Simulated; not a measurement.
Molecular dynamics of CsCl-type RbCl

The computed numbers are results of PBEsol, scalar-relativistic (no spin polarisation) in a plane-wave PAW code at 420 eV, 2×2×4 k-mesh, Gaussian smearing of 0.05 eV; PAW files: the program's generated set soft_2.

The compound is reported in the structure type of the start.

A 2×2×1 supercell of the relaxed crystal (8 atoms) starts from its ideal positions with Maxwell–Boltzmann velocities for 1600 K; NVT with a Langevin thermostat, time step 2.0 fs.

```xyz
8
Lattice="7.771 0.000 0.000 0.000 7.771 0.000 0.000 0.000 3.886" Properties=species:S:1:pos:R:3 pbc="T T T"
Rb    0.000    0.000    0.000
Cl    1.943    1.943    1.943
Rb    0.000    3.886    0.000
Cl    1.943    5.828    1.943
Rb    3.886    0.000    0.000
Cl    5.828    1.943    1.943
Rb    3.886    3.886    0.000
Cl    5.828    5.828    1.943
```

**Question.** How do temperature, potential energy and pressure develop over the first steps?

**Answer.** Kinetic energy flows into the lattice: the temperature goes from 1400 K to 528 K after 60 fs and is still falling, with the potential energy 84 meV/atom over the start. Starting from the bottom of their wells, the modes swing together and trade kinetic for potential energy, and the thermostat adds or takes energy besides: kinetic plus potential energy has changed by -29 meV/atom at the last step. On so few atoms its random kicks make the temperature jump from step to step. The run is far too short for thermal averages. The temperature counts 3N degrees of freedom, and the pressure holds the kinetic part.

```
t (fs)  T (K)  E_pot − E_pot(0) (meV/atom)  P (GPa)  rms shift (Å)
   0.0   1400                          0.0     0.70          0.000
   2.0   1535                          0.2     0.77          0.017
   4.0   1418                          0.9     0.73          0.034
   6.0   1136                          2.0     0.62          0.049
   8.0   1083                          3.2     0.63          0.063
  10.0   1123                          4.6     0.68          0.077
  12.0   1076                          6.3     0.70          0.091
  14.0   1004                          8.1     0.71          0.104
  16.0   1023                         10.2     0.77          0.117
  18.0    935                         12.5     0.79          0.129
  20.0    919                         15.1     0.84          0.141
  22.0    871                         17.8     0.88          0.152
  24.0    993                         20.7     1.00          0.164
  26.0   1067                         24.2     1.11          0.176
  28.0   1086                         28.4     1.21          0.190
  30.0    923                         33.0     1.24          0.203
  32.0    844                         37.5     1.29          0.214
  34.0    757                         41.8     1.35          0.225
  36.0    807                         46.0     1.46          0.235
  38.0    799                         50.4     1.55          0.246
  40.0    936                         55.3     1.71          0.257
  42.0    790                         60.2     1.74          0.267
  44.0    767                         64.7     1.82          0.277
  46.0    789                         69.0     1.91          0.286
  48.0    732                         73.0     1.95          0.294
  50.0    726                         76.8     2.02          0.302
  52.0    696                         80.7     2.08          0.310
  54.0    592                         83.7     2.09          0.317
  56.0    614                         85.0     2.13          0.322
  58.0    574                         84.8     2.12          0.325
  60.0    528                         83.6     2.09          0.328
```

Positions (Å) and forces (eV/Å) at t = 46.0 fs:

```xyz
8
Lattice="7.771 0.000 0.000 0.000 7.771 0.000 0.000 0.000 3.886" Properties=species:S:1:pos:R:3:forces:R:3 pbc="T T T"
Rb    0.105   -0.021    0.219   -0.230   -0.128   -0.124
Cl    1.912    1.950    1.781    0.238   -0.081    0.215
Rb    0.144    3.853   -0.039   -0.461    0.020   -0.045
Cl    2.229    5.576    1.789   -0.993    1.027   -0.214
Rb    3.856    0.013    0.108    0.336    0.097   -0.092
Cl    5.994    1.754    2.312   -0.176    0.186   -0.147
Rb    3.674    4.057   -0.276    1.208   -0.960    0.340
Cl    5.890    5.846    1.845    0.079   -0.162    0.068
```

Cost: 38 s on 8 threads of Arm Neoverse V1, on a shared host, peak memory 0.69 GiB.

